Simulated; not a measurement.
4 guesses for ZnCd3Se3S and where they end

All numbers below come from DFT PBE, scalar-relativistic, plane waves, PAW. All cells share a 420 eV cutoff and Γ-centred k meshes spaced about 0.3 Å⁻¹ or finer (0.25 for metals, 2π included). No spin polarisation in the final relaxations.

Each guess was relaxed in cell and atoms at zero pressure, within the symmetry of its start. These are static total energies at zero pressure. Coordination counts S or Se atoms around Cd and Zn (for each partner element, those within 1.25 times its shortest distance or 1.15 times the sum of covalent radii, where it is the nearest in units of that sum or under 1.3).

| guess | made from | start group | V start (Å³/atom) | end group | V end (Å³/atom) | coordination at the end | gap on mesh (eV) | E over the lowest end (meV/atom) |
| --- | --- | --- | --- | --- | --- | --- | --- | --- |
| 1 | TaCu3Se3S type | R3m | 27.1 | R3m | 31.3 | Zn 4, Cd 4 | 1.00 | 111 |
| 2 | a cell proposed by chemical analogy | Pmm2 | 25.6 | Pmm2 | 27.1 | Zn 4, Cd 4 | 0.64 | 3 |
| 3 | a cell proposed by chemical analogy | R3m | 25.7 | R3m | 27.1 | Zn 4, Cd 4 | 0.70 | 0 |
| 4 | a cell proposed by chemical analogy | P3m1 | 26.0 | ? | ? | ? | ? | ? |

Guess 4 as it starts:

```cif
data_structure
_symmetry_space_group_name_H-M 'P3m1'
_symmetry_Int_Tables_number 156
_cell_length_a 4.2000
_cell_length_b 4.2000
_cell_length_c 13.6000
_cell_angle_alpha 90.000
_cell_angle_beta 90.000
_cell_angle_gamma 120.000
_cell_volume 207.76
loop_
_atom_site_label
_atom_site_type_symbol
_atom_site_symmetry_multiplicity
_atom_site_Wyckoff_symbol
_atom_site_fract_x
_atom_site_fract_y
_atom_site_fract_z
_atom_site_occupancy
Zn1 Zn 1 a 0.00000 0.00000 0.00000 1
Cd1 Cd 1 c 0.66667 0.33333 0.50000 1
Cd2 Cd 1 b 0.33333 0.66667 0.75000 1
Cd3 Cd 1 b 0.33333 0.66667 0.25000 1
Se1 Se 1 c 0.66667 0.33333 0.68750 1
Se2 Se 1 a 0.00000 0.00000 0.18750 1
Se3 Se 1 b 0.33333 0.66667 0.43750 1
S1 S 1 b 0.33333 0.66667 0.93750 1
```

**Question.** Fill in the missing row: what does this guess relax into, and where does it rank?

**Answer.** It ends in space group P3m1 (No. 156), with a = 4.238 Å, c = 14.023 Å, 27.3 Å³/atom and a gap of 0.51 eV; its coordination is Zn 4, Cd 4. It lies 29 meV/atom over the lowest end, above guess 2 and below guess 1. Counting S or Se atoms around Cd and Zn, this end and the lowest (guess 3) both have Zn 4, Cd 4.

```
Zn Cd Se S
1.0
     4.23785    0.00000    0.00000
    -2.11892    3.67008    0.00000
     0.00000    0.00000   14.02319
Zn Cd Se S
1 3 3 1
Direct
  0.00000 0.00000 0.99372
  0.66667 0.33333 0.50380
  0.33333 0.66667 0.76619
  0.33333 0.66667 0.24163
  0.66667 0.33333 0.69384
  0.00000 0.00000 0.17036
  0.33333 0.66667 0.43157
  0.33333 0.66667 0.94889
```

The zero of energy is the elements' standard structures at the same level; no fitted shifts are applied.

**Question.** Is the lowest end bound against the elements?

**Answer.** Yes: its formation energy is −0.651 eV/atom. It lies below the elements, which doesn't yet make it stable against other compounds or structures.

Kohn–Sham gaps at this level usually fall short of measured ones. The reference forms of S and Se are held partly by dispersion forces, which this level lacks. Cells relaxed within their symmetry can be saddle points. A lower structure may well exist outside this small set. Some candidate types were left out of the draw beforehand, so a known form may be missing.

Run times: 8 of the runs behind this (PBE cell relaxation; inputs of 8 atoms) needed 18 s to 7.3 min of wall time each (median 2.3 min), on one thread of Intel Xeon Platinum 8259CL (Skylake/Cascade Lake). Launch command: `dft run input.yaml --threads 1 --pin off --max-ram 2560MiB --backend cpu --events-out ev --progress --plain --runs-dir out`. The hosts were shared with other jobs. The program was a development build.
